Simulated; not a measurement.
The elements of this relaxed trial sheet are hidden behind letters. Only a and b repeat, and vacuum parts the sheet from its images along c.

```
lattice vectors (Å)
   3.8512    0.0000    0.0000
  -1.9256    3.3352    0.0000
   0.0000    0.0000   26.4066
fractional positions
X 0.0000 0.0000 0.3195
Z 0.6667 0.3333 0.2864
```

Theory: DFT PBE, scalar-relativistic, plane waves, PAW. Cutoff 420 eV, Γ-centred 18×18×1 mesh (2-atom cell), Gaussian smearing of 0.10 eV, no spin polarisation.

* Layer group: p3m1 (No. 69)
* In-plane cell: a = 3.851 Å, b = 3.851 Å, γ = 120.0°
* Area per atom: 6.42 Å²
* Thickness between the outermost nuclei: 0.87 Å
* Energy over the elements: +0.27 eV/atom
* Gap on the 18×18×1 mesh of the 2-atom cell: 0 eV (a metal)

Energies are uncorrected and count from the elements' standard states at the same level.

Task: X is a d-block element of period 6 and Z is a p-block element of period 4. Which elements are they?

Result: X = Pt, Z = Se, so the formula is PtSe. Pt at height 0.87 Å has 3 Se at 2.39 Å; Se at height 0.00 Å has 3 Pt at 2.39 Å. Other elements may fit the hints; this set was computed.

These runs have no spin–orbit coupling, which can matter for Pt. A structure relaxed within its symmetry needn't be a true minimum.

Wall-clock times with 2 atoms in the input, where recorded: PBE single point (3 runs), 1.9 to 7.4 s each; PBE cell relaxation (2 runs), 14 to 47 s each. They ran on one thread of AMD EPYC 9R45 (Zen 5). This isn't a like-for-like benchmark. The hosts were shared, and the program was a development build.
